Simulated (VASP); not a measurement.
# SnS: single point with PBE

The system is SnS.

```
CELL_PARAMETERS angstrom
2.28523 -2.75952 0.00000
2.28523 2.75952 0.00000
0.00000 0.00000 3.61376
ATOMIC_POSITIONS crystal
Sn 0.00000 0.00000 0.00000
S 0.50000 0.50000 0.50000
```

The cell was built by a generator and needn't be a form met in nature.

```json
{
 "Program": "VASP 6.6.1",
 "Task": "single point",
 "Functional": "PBE",
 "Potentials or basis": "VASP PAW PBE potentials, release 64 (Sn_d, S)",
 "Cutoff": "520 eV",
 "k mesh": "8 × 8 × 7",
 "Occupations": "fermi-dirac, width 0.05 eV",
 "Spin": "no spin polarisation",
 "Further INCAR settings": "ALGO = Normal; EDIFF = 1e-07; NBANDS = 17"
}
```

```json
{"Pressure": "0.3 GPa", "Band gap on the k mesh": "none (metal or under the smearing width)"}
```

Stress tensor (GPa, compression positive):
```
0.52 0.00 0.00
0.00 0.02 0.00
0.00 0.00 0.27
```

Levels at points of the mesh, in eV from the Fermi level:
| k point | band 8 | band 9 | band 10 | band 11 | band 12 | band 13 |
| --- | --- | --- | --- | --- | --- | --- |
| (0.00, 0.00, 0.00) | -2.69 | -2.33 | -1.21 | 4.51 | 4.95 | 5.00 |
| (0.50, 0.00, 0.00) | -1.25 | -1.12 | -0.15 | 0.76 | 3.24 | 3.45 |
| (0.50, 0.50, 0.00) | -5.27 | -4.75 | -0.99 | 3.22 | 4.66 | 5.67 |

Wall time 43 s on 1 thread of Intel(R) Xeon(R) Platinum 8488C (Sapphire Rapids), on a shared host, peak memory 0.19 GiB.
